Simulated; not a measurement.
An ordered 4-atom cell of AlGaAs2 on the zincblende lattice (R3m), relaxed with r2SCAN: 5 runs in a PAW code, each a construction of maximally localised Wannier functions. The symmetry is R3m (No. 160, trigonal); a = 4.013 Å, c = 19.637 Å in the conventional setting, 22.83 Å³ an atom. Around Al lie 4 As at 2.45–2.46 Å; around Ga lie 4 As at 2.46 Å; around As lie 3 Al at 2.45 Å and 1 Ga at 2.46 Å; around As lie 1 Al at 2.46 Å and 3 Ga at 2.46 Å. The cell comes from a prototype generator: it can be a known phase or a hypothetical one. Spin polarisation is off.

```xyz
4
Lattice="2.0067 1.1586 6.5457 -2.0067 1.1586 6.5457 0.0000 -2.3171 6.5457" Properties=species:S:1:pos:R:3 pbc="T T T"
Al    2.0067    1.1586    6.5521
Ga    0.0000    0.0000    9.8152
As    0.0000    0.0000    7.3586
As    0.0000    0.0000   17.1847
```

Windows count from the top of the filled bands; a dash means that no such window was set (without an outer window there is no disentanglement).

```csv
functional,SCF mesh,trial orbitals,functions,mesh,window (eV),frozen (eV),Ω total (Å²),Ω invariant (Å²),largest spread (Å²),least projectability,"interpolation miss of the model's filled bands (eV, to the nearest computed level)"
PBE,6×6×6,"As s, As p",8,4×4×4,–,–,15.46,14.16,2.20,0.73,0.393
PBE,6×6×6,As p,6,6×6×6,–,–,19.94,19.02,3.58,0.56,0.183
r2SCAN,6×6×6,"As s, As p",8,6×6×6,–,–,16.40,15.20,2.22,0.73,0.144
r2SCAN,6×6×6,As p,6,6×6×6,–,–,19.24,18.38,3.43,0.58,0.143
```

Question: Estimate from these rows what the further settings give.

| functional | SCF mesh | trial orbitals | functions | mesh | window (eV) | frozen (eV) |
| --- | --- | --- | --- | --- | --- | --- |
| PBE | 6×6×6 | As s, As p | 8 | 6×6×6 | – | – |

Answer:
```
functional  SCF mesh  trial orbitals  functions   mesh  window (eV)  frozen (eV)  Ω total (Å²)  Ω invariant (Å²)  largest spread (Å²)  least projectability  interpolation miss of the model's filled bands (eV, to the nearest computed level)
       PBE     6×6×6      As s, As p          8  6×6×6            –            –         17.06             15.84                 2.33                  0.71                                                                               0.184
```

For As s, As p with PBE the spread goes 15.46 Å² (4×4×4), 17.06 Å² (6×6×6): finite differences on a coarse mesh understate it.

The runs are scalar-relativistic, without spin-orbit coupling.

Run times: 5 timed runs behind this (inputs of 4 atoms) took 9 to 23 s of wall time each (median 11 s), on 4 threads of Arm Neoverse N1. Launch command: `dft run input.yaml --threads 4 --pin off --max-ram 3686MiB --backend cpu --events-out ev --progress --plain --runs-dir out`. The hosts were shared with other jobs. The program was a development build.
